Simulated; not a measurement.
# TaN/MgO/TaN: conductance against the thickness of the layer, part 4 of 7

Wanted: T(E), the conductance and its decay constant for TaN/MgO/TaN. Both electrodes are TaN rock salt(111); the barrier is MgO rock salt(111) (O and Mg faces). In the first transport cell, after relaxation, the nearest pair of electrode and barrier is Ta–O at 1.93 Å, along the normal, at the lower face and Ta–Mg at 3.12 Å, at a slant, at the upper one. All share a net of side 3.005 Å, which strains the lower electrode by -3.9 % and the barrier by +0.0 %, against typed lattice constants near PBE's. The first steps treat the bulk electrodes alone.

PBE DFT, plane waves, PAW files (the session's first sound run).

So far, transmission at the Fermi level (a spin, zone mean): step 4 (transmission over a wide range of energy) 0.00127. Also channels of the lower lead: step 4 1.70.

## Step 5: Conductance on a fine mesh, atomic planes in the barrier 4, gap between the electrodes 8.09 Å

Level of this step: PBE DFT, plane waves, PAW files; ballistic transmission by layer matching between semi-infinite leads.

System of this step: TaN/MgO/TaN. The cell holds 34 atoms: 16 Ta, 14 N, 2 O and 2 Mg. Cell: a = 3.005 Å, b = 3.005 Å, c = 60.003 Å, α = 90.0°, β = 90.0°, γ = 120.0°. Regions: left electrode, 15 atoms (8 Ta and 7 N); barrier, 4 atoms (2 O and 2 Mg); right electrode, 15 atoms (8 Ta and 7 N). Vacuum lies along c.

The conductance needs T(E) within ten thermal energies of the Fermi level, on steps under 1.5 kT, and a finer mesh (36×36), since the current can rest on few wavevectors.

input.yaml reads:

```yaml
crystal:
  lattice:
    - [3.005, 0.0, 0.0]
    - [-1.5025, 2.6024063384, 0.0]
    - [0.0, 0.0, 60.0033508221]
  atoms:
    - { symbol: Ta, position: [0.33333333, 0.66666667, 0.1166601515] }
    - { symbol: "N", position: [0.66666667, 0.33333333, 0.1391785065] }
    - { symbol: Ta, position: [0.0, 0.0, 0.1616968615] }
    - { symbol: "N", position: [0.33333333, 0.66666667, 0.1842152165] }
    - { symbol: Ta, position: [0.66666667, 0.33333333, 0.2067335714] }
    - { symbol: "N", position: [0.0, 0.0, 0.2292519264] }
    - { symbol: Ta, position: [0.33333333, 0.66666667, 0.2517702814] }
    - { symbol: "N", position: [0.66666667, 0.33333333, 0.2742886364] }
    - { symbol: Ta, position: [0.0, 0.0, 0.2968069913] }
    - { symbol: "N", position: [0.33333333, 0.66666667, 0.3193253463] }
    - { symbol: Ta, position: [0.66666667, 0.33333333, 0.3418437013] }
    - { symbol: "N", position: [0.0, 0.0, 0.3643620563] }
    - { symbol: Ta, position: [0.33333333, 0.66666667, 0.3868804113] }
    - { symbol: "N", position: [0.66666667, 0.33333333, 0.4093987662] }
    - { symbol: Ta, position: [0.0, 0.0, 0.4334639804] }
    - { symbol: O, position: [0.0, 0.0, 0.4656755001] }
    - { symbol: Mg, position: [0.33333333, 0.66666667, 0.4835149174] }
    - { symbol: O, position: [0.66666667, 0.33333333, 0.5048274455] }
    - { symbol: Mg, position: [0.0, 0.0, 0.5250481445] }
    - { symbol: Ta, position: [0.33333333, 0.66666667, 0.5683105384] }
    - { symbol: "N", position: [0.66666667, 0.33333333, 0.5906012338] }
    - { symbol: Ta, position: [0.0, 0.0, 0.6131195887] }
    - { symbol: "N", position: [0.33333333, 0.66666667, 0.6356379437] }
    - { symbol: Ta, position: [0.66666667, 0.33333333, 0.6581562987] }
    - { symbol: "N", position: [0.0, 0.0, 0.6806746537] }
    - { symbol: Ta, position: [0.33333333, 0.66666667, 0.7031930087] }
    - { symbol: "N", position: [0.66666667, 0.33333333, 0.7257113636] }
    - { symbol: Ta, position: [0.0, 0.0, 0.7482297186] }
    - { symbol: "N", position: [0.33333333, 0.66666667, 0.7707480736] }
    - { symbol: Ta, position: [0.66666667, 0.33333333, 0.7932664286] }
    - { symbol: "N", position: [0.0, 0.0, 0.8157847835] }
    - { symbol: Ta, position: [0.33333333, 0.66666667, 0.8383031385] }
    - { symbol: "N", position: [0.66666667, 0.33333333, 0.8608214935] }
    - { symbol: Ta, position: [0.0, 0.0, 0.8833398485] }
kpoints:
  mp_grid: { grid: [12, 12, 1] }
scf:
  occupations: { method: fermi_dirac, width: 0.1 }
  max_iter: 150
hamiltonian:
  xc: pbe
output:
  transmission:
    kmesh: [36, 36]
    e_range: [-0.26, 0.27]
    de: 0.0375
    leads: [[6, 8], [26, 28]]
```

Command:

```
$ dft run input.yaml --threads 4 --pin off --max-ram 12288MiB --backend cpu --events-out ev --progress --plain --runs-dir out
```

Numbers of over 12 decimals in the logs are rounded to 6 here.

What it wrote:

```text
[...]
Crystal: 34 atoms, lattice volume = 469.240 Å³
Basis set: ecut = 420 eV, 8877 PW (Γ)
Bands: 189, of which v1, the nominal top of the filled ones, is band 155 counted from 1 (154 counted from 0)
Symmetry: 6 space group operations
[...]
k-points: 19 of 144 (time reversal used)
[...]
SCF iter   1: F=—  HF=-169299.592873 eV  |F-HF|=—  |Δ(HF+E_count)|=         —  Δρ=1.21e-2  dr2=1.40e2  ethr=1.77e-3  ⟨swp⟩=7.9  Hψ=16525  notcnv=0
[...]
SCF iter   9: F=-169299.183170 eV  HF=-169299.183170 eV  |F-HF|=6.53e-8  |Δ(HF+E_count)|=   4.00e-8  Δρ=2.01e-6  dr2=7.67e-8  ethr=3.23e-11  ⟨swp⟩=9.6  Hψ=14903  notcnv=0
SCF 1 converged in 9 iterations: F = -169299.183170 eV  dr2 = 7.67e-8
[...]
transmission: 572 of 5715 steps passed
transmission: 1149 of 5715 steps passed
[...]
transmission: 5715 of 5715 steps passed
SCF converged after 9 iterations
Free energy (F): -169299.183170 eV
[...]
Internal energy: -169298.638834 eV  (E = F + TS)
E sigma→0 (E₀):  -169298.911002 eV
Entropy (-TS):   -0.544337 eV (-16.010 meV/atom)
Fermi energy:    15.048946 eV
[...]
--- Band table (eV; the first three rows and the last of 19) ---
  k-point 0: bands = [... 151 lower, 13.9730, 13.9730, 14.0711, 14.1418, 14.4284, 14.4284, 14.4560, 14.4560, ... 30 higher]
  k-point 1: bands = [... 151 lower, 14.1163, 14.1451, 14.1497, 14.1832, 14.4060, 14.4607, 14.6119, 14.6396, ... 30 higher]
  k-point 2: bands = [... 151 lower, 14.3694, 14.3812, 14.4438, 14.4825, 14.6455, 14.6767, 14.7781, 14.8343, ... 30 higher]
  k-point 18: bands = [... 151 lower, 14.9430, 14.9552, 15.0004, 15.5142, 15.6159, 15.6556, 15.7024, 15.8346, ... 30 higher]
--- Transmission ---
  basis      : 61 plane waves across, 45 finite elements along
  points     : 127, standing for a mesh of 36 x 36
  filling    : by the input's occupations and mesh, since the crystals that have channels conduct as metals do. If one of these is a semiconductor, that mesh has misplaced its level
[...]
filled         : 3.6 meV over the level at which it is neutral
    channels       : 1.592593e0 a spin
    conductance    : 1.5850e15 S/m² at 300 K; may be off by some 0.0 % by where its bands' edges are placed, 2.7 % from the k-mesh, 0.2 % from the distance to neutral
    slowest decay  : 0.0168 /Å at (0.2500, 0.2222)
[...]
filled         : 0.5 meV over the level at which it is neutral
    channels       : 1.592593e0 a spin
[...]
slowest decay  : 0.0182 /Å at (0.2500, 0.2222)
  junction   : crystal 0 to crystal 1, 17.65 to 42.03 Å
    transmission   : 1.427953e-2 a spin
    conductance    : 1.5112e13 S/m² at 300 K (1.7282e13 on every other point, 1.5136e13 on every other energy)
    error estimate : 0.2 % from the energy spacing and 877.0 % from band edges of the leads and from resonances (wavevectors taken as independent; lower de), 17.3 % from the k-mesh, 88.8 % from the steps of its leads' Hamiltonians or their offsets (lay more layers), 12.1 % from the distance to neutral
    resistance     : 6.5543e-2 Ω µm² beyond half of each lead's own
```

Wall time 3.7 min (4 threads of Arm Neoverse V1, shared host); peak memory 2.6 GiB; 13 min of CPU time.

Numbers from this step:

* free energy: -169299.1832 eV
* Fermi energy: 15.05 eV
* transmission at the Fermi level (a spin, zone mean): 0.01428
* channels of the lower lead: 1.593
* channels of the upper lead: 1.593
* potential step in the lower lead: 11.1 meV
* ballistic conductance of the lower lead: 1.58e15 S/m²
* ballistic conductance of the upper lead: 1.58e15 S/m²
* junction conductance: 1.51e13 S/m²
* error estimates by source, in the log's order: 0.2, 877, 17.3, 88.8, 12.1 %
* resistance-area product beyond the leads: 0.06554 Ω um²

One spin. The transmission, zone mean by energy, zero at the Fermi level:

```tsv
energy (eV)	transmission, zone mean
-0.260	0.0124
-0.223	0.0133
-0.185	0.0139
-0.147	0.0141
-0.110	0.0138
-0.072	0.0140
-0.035	0.0170
0.003	0.0143
0.040	0.0197
0.077	0.0183
0.115	0.0203
0.152	0.0219
0.190	0.0206
0.228	0.0177
0.265	0.0164
```

One spin. Table of open channels, zone mean by energy, zero at the Fermi level:

```tsv
energy (eV)	lower lead	upper lead
-0.260	1.68	1.68
-0.223	1.66	1.67
-0.185	1.64	1.64
-0.147	1.62	1.62
-0.110	1.61	1.61
-0.072	1.60	1.60
-0.035	1.54	1.55
0.003	1.59	1.59
0.040	1.65	1.65
0.077	1.68	1.68
0.115	1.65	1.64
0.152	1.72	1.72
0.190	1.73	1.70
0.228	1.73	1.74
0.265	1.72	1.71
```

Transmission over k1 and k2. At 0.0025 eV from the Fermi level.

Ten even steps from '0' (0.000) to '9' (0.188), each cell a mean:
```
000000112001110000000000020000200000
000000101000100100000000000000000000
000001412000001123000000000000000000
101124951100000015862101120000000002
011012311000000000131110110000000000
000000000000000000000000000000000000
110000000000000000000000000020300002
101000000000000000000000000011100000
000011000000000000000000000120100000
000023200000000000000000000013300000
000003920000000000000000000014910000
000000451000000000000000000001541000
000000211100000000000000000000121100
000000111000000000000000000000001010
110000301000000000000000000000000111
010000101000000000000000000000000000
000000000001101111000000000001111011
110000000001110126431000000013831010
110000000001100012462100000114721000
000000000000000000001110000010200000
000000100001000000000001110011100000
000000300002100000000000110010200000
```
Columns: k1 (b1) from -0.5 to 0.472; rows upwards: k2 (b2) from -0.5 to 0.472.

G = 1.5e13 S/m² (1/G = 0.0662 Ω µm²). Apart from band edges and resonances, the largest error estimate is 89 %, from the leads' potential steps. For edges and narrow resonances that could lie between the energies solved the program puts 877 %, while dropping every other energy moves G by 0.2 %. In the worse lead the potential repeats within 11 meV, which the program lets pass, though it still puts 89 % of error on the junction's conductance through them. By hand, Landauer's formula with T at one energy: G = (e²/h) ΣT / A = 3.874e-5 S × 0.0286 / 7.820 Å² = 1.4e13 S/m², with T summed over both spins. The printed value averages T over the Fermi window and is 1.1 times this.

## Step 6: Conductance, 36 atoms

System of this step: TaN/MgO/TaN. The cell holds 36 atoms: 16 Ta, 14 N, 3 O and 3 Mg. Cell: a = 3.005 Å, b = 3.005 Å, c = 62.458 Å, α = 90.0°, β = 90.0°, γ = 120.0°. Regions: left electrode, 15 atoms (8 Ta and 7 N); barrier, 6 atoms (3 O and 3 Mg); right electrode, 15 atoms (8 Ta and 7 N). Vacuum lies along c.

Barrier layers are added or taken out in the middle, and the relaxed faces stay.

input.yaml reads:

```yaml
crystal:
  lattice:
    - [3.005, 0.0, 0.0]
    - [-1.5025, 2.6024063384, 0.0]
    - [0.0, 0.0, 62.457569062]
  atoms:
    - { symbol: Ta, position: [0.33333333, 0.66666667, 0.1120760879] }
    - { symbol: "N", position: [0.66666667, 0.33333333, 0.1337096028] }
    - { symbol: Ta, position: [0.0, 0.0, 0.1553431178] }
    - { symbol: "N", position: [0.33333333, 0.66666667, 0.1769766327] }
    - { symbol: Ta, position: [0.66666667, 0.33333333, 0.1986101477] }
    - { symbol: "N", position: [0.0, 0.0, 0.2202436626] }
    - { symbol: Ta, position: [0.33333333, 0.66666667, 0.2418771775] }
    - { symbol: "N", position: [0.66666667, 0.33333333, 0.2635106925] }
    - { symbol: Ta, position: [0.0, 0.0, 0.2851442074] }
    - { symbol: "N", position: [0.33333333, 0.66666667, 0.3067777224] }
    - { symbol: Ta, position: [0.66666667, 0.33333333, 0.3284112373] }
    - { symbol: "N", position: [0.0, 0.0, 0.3500447523] }
    - { symbol: Ta, position: [0.33333333, 0.66666667, 0.3716782672] }
    - { symbol: "N", position: [0.66666667, 0.33333333, 0.3933117821] }
    - { symbol: Ta, position: [0.0, 0.0, 0.4164313737] }
    - { symbol: O, position: [0.0, 0.0, 0.4473771686] }
    - { symbol: Mg, position: [0.33333333, 0.66666667, 0.4645156008] }
    - { symbol: O, position: [0.66666667, 0.33333333, 0.4849906708] }
    - { symbol: Mg, position: [0.0, 0.0, 0.5039317989] }
    - { symbol: O, position: [0.33333333, 0.66666667, 0.5242848393] }
    - { symbol: Mg, position: [0.66666667, 0.33333333, 0.5437109828] }
    - { symbol: Ta, position: [0.0, 0.0, 0.5852734168] }
    - { symbol: "N", position: [0.33333333, 0.66666667, 0.6066882179] }
    - { symbol: Ta, position: [0.66666667, 0.33333333, 0.6283217328] }
    - { symbol: "N", position: [0.0, 0.0, 0.6499552477] }
    - { symbol: Ta, position: [0.33333333, 0.66666667, 0.6715887627] }
    - { symbol: "N", position: [0.66666667, 0.33333333, 0.6932222776] }
    - { symbol: Ta, position: [0.0, 0.0, 0.7148557926] }
    - { symbol: "N", position: [0.33333333, 0.66666667, 0.7364893075] }
    - { symbol: Ta, position: [0.66666667, 0.33333333, 0.7581228225] }
    - { symbol: "N", position: [0.0, 0.0, 0.7797563374] }
    - { symbol: Ta, position: [0.33333333, 0.66666667, 0.8013898523] }
    - { symbol: "N", position: [0.66666667, 0.33333333, 0.8230233673] }
    - { symbol: Ta, position: [0.0, 0.0, 0.8446568822] }
    - { symbol: "N", position: [0.33333333, 0.66666667, 0.8662903972] }
    - { symbol: Ta, position: [0.66666667, 0.33333333, 0.8879239121] }
kpoints:
  mp_grid: { grid: [12, 12, 1] }
scf:
  occupations: { method: fermi_dirac, width: 0.1 }
  max_iter: 150
hamiltonian:
  xc: pbe
output:
  transmission:
    kmesh: [36, 36]
    e_range: [-0.26, 0.27]
    de: 0.0375
    leads: [[6, 8], [28, 30]]
```

What it wrote:

```text
[...]
Crystal: 36 atoms, lattice volume = 488.433 Å³
Basis set: ecut = 420 eV, 9221 PW (Γ)
Bands: 199, of which v1, the nominal top of the filled ones, is band 163 counted from 1 (162 counted from 0)
Symmetry: 6 space group operations
[...]
k-points: 19 of 144 (time reversal used)
[...]
SCF iter   1: F=—  HF=-171793.714886 eV  |F-HF|=—  |Δ(HF+E_count)|=         —  Δρ=1.17e-2  dr2=1.36e2  ethr=1.77e-3  ⟨swp⟩=7.9  Hψ=17304  notcnv=0  defer=2
[...]
SCF iter  10: F=-171793.313750 eV  HF=-171793.313750 eV  |F-HF|=8.35e-8  |Δ(HF+E_count)|=   1.93e-8  Δρ=2.16e-6  dr2=9.58e-8  ethr=3.07e-11  ⟨swp⟩=8.9  Hψ=14907  notcnv=0
SCF 1 converged in 10 iterations: F = -171793.313750 eV  dr2 = 9.58e-8
[...]
transmission: 648 of 6477 steps passed
transmission: 1299 of 6477 steps passed
[...]
transmission: 6477 of 6477 steps passed
SCF converged after 10 iterations
Free energy (F): -171793.313750 eV
[...]
Internal energy: -171792.769175 eV  (E = F + TS)
E sigma→0 (E₀):  -171793.041462 eV
Entropy (-TS):   -0.544576 eV (-15.127 meV/atom)
Fermi energy:    14.878664 eV
[...]
--- Band table (eV; the first three rows and the last of 19) ---
  k-point 0: bands = [... 159 lower, 13.8027, 13.8027, 13.9009, 13.9716, 14.2582, 14.2582, 14.2856, 14.2856, ... 32 higher]
  k-point 1: bands = [... 159 lower, 13.9461, 13.9750, 13.9794, 14.0129, 14.2359, 14.2905, 14.4417, 14.4692, ... 32 higher]
  k-point 2: bands = [... 159 lower, 14.1991, 14.2109, 14.2737, 14.3122, 14.4753, 14.5064, 14.6083, 14.6637, ... 32 higher]
  k-point 18: bands = [... 159 lower, 14.7727, 14.7851, 14.8302, 15.3440, 15.4461, 15.4801, 15.5321, 15.6660, ... 32 higher]
--- Transmission ---
  basis      : 61 plane waves across, 51 finite elements along
  points     : 127, standing for a mesh of 36 x 36
[...]
filled         : 3.6 meV over the level at which it is neutral
    channels       : 1.592593e0 a spin
[...]
slowest decay  : 0.0168 /Å at (0.2500, 0.2222)
[...]
filled         : 0.5 meV over the level at which it is neutral
    channels       : 1.592593e0 a spin
[...]
slowest decay  : 0.0182 /Å at (0.2500, 0.2222)
  junction   : crystal 0 to crystal 1, 17.65 to 44.48 Å
    transmission   : 9.577703e-4 a spin
[...]
resistance     : 8.9641e-1 Ω µm² beyond half of each lead's own
```

Elapsed: 4.1 min, on 4 threads; peak memory 2.8 GiB; 15 min of CPU time.

This step gave:

* free energy: -171793.3138 eV
* Fermi energy: 14.88 eV
* transmission at the Fermi level (a spin, zone mean): 9.58e-4
* potential step in the lower lead: 11.2 meV
* junction conductance: 1.11e12 S/m²
* error estimates by source, in the log's order: 0.2, 93.9, 18.8, 28.7, 1.6 %
* resistance-area product beyond the leads: 0.8964 Ω um²

One spin. Transmission, zone mean against energy, zero at the Fermi level:

```tsv
energy (eV)	transmission, zone mean
-0.260	3.7e-4
-0.223	4.2e-4
-0.185	4.7e-4
-0.147	5.1e-4
-0.110	5.4e-4
-0.072	6.6e-4
-0.035	0.00139
0.003	9.6e-4
0.040	0.00145
0.077	0.00148
0.115	0.00188
0.152	0.00254
0.190	0.00358
0.228	0.00290
0.265	0.00370
```

One spin. The open channels, zone mean by energy, zero at the Fermi level:

(Unchanged from step 5.)

Transmission over k1 and k2. At 0.0025 eV from the Fermi level.

Ten even steps from '0' (0.00 × 1e-2) to '9' (1.35 × 1e-2), each cell a mean:
```
000000411000041000000000060000700000
001000210000001110000000000000000000
000001310000000022000000000000000000
632112420000000002332124561000000006
001000100000000000010000010000000000
000000000000000000000000000000000000
300000000000000000000000000010900006
332000000000000000000000000001600000
002100000000000000000000000000200000
000011100000000000000000000001200000
000002400000000000000000000001410100
000000320000000000000000000000221010
000000200000000000000000000000001110
000000410000000000000000000000000023
630000901000000000000000000000000001
030000300000000000000000000000000000
000000000000000000000000000000000000
330000000003331112210000000001321122
330000000003311111231000000002421112
000000000000000000001100000000200010
000000300002000000000122000001300100
000000900004500000000002610000700000
```
Columns: k1 (b1) from -0.5 to 0.472; rows upwards: k2 (b2) from -0.5 to 0.472.

G = 1.1e12 S/m² (1/G = 0.897 Ω µm²), 0.074 times the step before of this kind. Apart from band edges and resonances, the largest error estimate is 29 %, from the leads' potential steps. For edges and narrow resonances that could lie between the energies solved the program puts 94 %, while dropping every other energy moves G by 0.2 %. In the worse lead the potential repeats within 11 meV, which the program lets pass, though it still puts 29 % of error on the junction's conductance through them.

(Part 4 of 7 ends here.)

[Logs are printed without paths, hosts, clocks, repeated set-up lines and the standing remarks that a program may print on its own settings, such as how far it seeks lower states.]

[Hosts, paths, dates, database ids (printed as entryN), source tags and the programs' standing remarks are cut or masked in the printed files.]
